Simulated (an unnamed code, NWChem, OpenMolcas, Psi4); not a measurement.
## A small benchmark: dipole moment

10 molecules with oxygen; the dipole moment in D, computed less measured. Shapes, held fixed at every level: PBE0-D4/def2-TZVP. No vibrational averaging. Dipoles are compared by magnitude; molecules under 1 D, whose direction can flip, are left out. Programs: unnamed code, NWChem 7.3.0, OpenMolcas 26.06, Psi4 1.11. A level may come from different programs for different species; with the same settings they agree closely. Measured values: NIST CCCBDB.

Levels: A = HF/def2-SVP; B = B3LYP/6-31G* (spherical functions); C = PBE0/def2-SVP; D = B3LYP-D4/def2-TZVPP.

| molecule | measured | A | B | C | D |
| --- | --- | --- | --- | --- | --- |
| NOF (nitrosyl fluoride) | 1.81 | -0.24 | -0.70 | -0.56 | -0.42 |
| H2O (water) | 1.85 | +0.28 | +0.22 | +0.15 | +0.09 |
| SO2 (sulfur dioxide) | 1.63 | +0.66 | +0.08 | +0.12 | +0.10 |
| H2CO (formaldehyde) | 2.33 | +0.40 | -0.19 | -0.14 | -0.02 |
| CHFO (formyl fluoride) | 2.02 | +0.44 | -0.05 | -0.01 | +0.07 |
| C2H2O (ethenone) | 1.42 | +0.26 | -0.02 | -0.07 | +0.03 |
| C2H3ClO (acetyl chloride) | 2.72 | +0.33 | +0.05 | -0.01 | +0.06 |
| C2H6O (SMILES COC) | 1.30 | +0.26 | -0.06 | 0.00 | -0.09 |
| C3H6O (acetone) | 2.88 | +0.40 | -0.09 | -0.01 | +0.11 |
| C3H6O (propylene oxide) | 2.01 | +0.37 | -0.08 | -0.04 | -0.09 |

Which level does best on this set, which worst, and which err to one side?


| level | kind | mean error | mean absolute error | worst case |
| --- | --- | --- | --- | --- |
| HF/def2-SVP | Hartree–Fock | +0.316 | 0.364 | SO2 |
| B3LYP/6-31G* (spherical functions) | global hybrid | -0.084 | 0.154 | NOF |
| PBE0/def2-SVP | global hybrid | -0.057 | 0.111 | NOF |
| B3LYP-D4/def2-TZVPP | global hybrid | -0.016 | 0.108 | NOF |

On this set B3LYP-D4/def2-TZVPP has the smallest mean absolute error and HF/def2-SVP the largest. HF/def2-SVP is too high in 9 of 10. All levels miss NOF on one side: the cause may be the shape, the tabulated value or an error that the levels share. The levels differ in basis as well as in method. The tabulated value of NOF is in doubt (older tables, estimates, or at odds with other calculations) and kept here. Over the 9 molecules whose values aren't doubted the mean absolute errors are A 0.378; B 0.093; C 0.061; D 0.073. The smallest two are near a tie. The set is small.

Cost: timed runs on various AMD EPYC, Arm Neoverse and Intel Xeon processors (where recorded). Among them: B3LYP-D4/def2-TZVPP single point in the unnamed code (10 runs, 3 to 10 atoms), 0.25 to 7 s each on 2 to 4 threads; PBE0-D4/def2-TZVP vibrational analysis in the unnamed code (10 runs, 3 to 10 atoms), 0.8 s to 3.2 min each on 2 to 4 threads. Some hosts were shared, and the unnamed code was a development build.
